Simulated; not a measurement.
Computed with DFT PBE, scalar-relativistic, plane waves, PAW. Plane waves to 420 eV, a 6×6×6 mesh through Γ for the 8-atom cell and 0.10 eV Gaussian smearing; no spin polarisation.

Energies over the elements count from the elements' standard structures at the same level (O₂ as a molecule), with no fitted energy shifts.

Problem. Suggest a trial structure for a hexagonal metal made of Cd and O, with a formation energy near −0.39 eV/atom and a density near 7.70 g/cm³, in a cell of 8 atoms.

Solution. Cd₃O, space group P6_3/mcm (No. 193). Around Cd lie 2 O at 2.42 Å, 4 Cd at 2.99 Å, 2 Cd at 3.18 Å and 6 Cd at 3.53–3.64 Å; O is surrounded by 6 Cd at 2.42 Å.

```yaml
crystal:
  lattice:
    - [5.29227, 0.00000, 0.00000]
    - [-2.64613, 4.58324, 0.00000]
    - [0.00000, 0.00000, 6.28040]
  atoms:
    - { symbol: Cd, position: [0.34732, 0.00000, 0.25000] }
    - { symbol: Cd, position: [0.00000, 0.34732, 0.25000] }
    - { symbol: Cd, position: [0.65268, 0.65268, 0.25000] }
    - { symbol: Cd, position: [0.65268, 0.00000, 0.75000] }
    - { symbol: Cd, position: [0.00000, 0.65268, 0.75000] }
    - { symbol: Cd, position: [0.34732, 0.34732, 0.75000] }
    - { symbol: O, position: [0.00000, 0.00000, 0.00000] }
    - { symbol: O, position: [0.00000, 0.00000, 0.50000] }
```

| Property | Result |
| --- | --- |
| Volume per atom | 19.04 Å³ |
| Density | 7.70 g/cm³ |
| Formation energy | −0.39 eV/atom |
| Gap on the 6×6×6 mesh of the 8-atom cell | 0 eV (a metal) |

The structure comes from a generated guess, relaxed at this level; another structure or a mixture of phases may lie lower. The answer needn't be unique; the calculation gave this one.

A later test with randomly moved atoms came back to the same energy, though modes that don't fit the test's cell weren't probed.

Wall times with 8 atoms in the input, where recorded: PBE single point (2 runs), 46 to 47 s each; PBE cell relaxation (2 runs), 41 to 85 s each. They ran on one thread of AMD EPYC 7R43 (Zen 3). Launch command: `dft run input.yaml --threads 1 --pin off --max-ram 2560MiB --backend cpu --events-out ev --progress --plain --runs-dir out`. The times give a sense of scale, and aren't a controlled comparison. The hosts were shared with other jobs. The program was a development build.
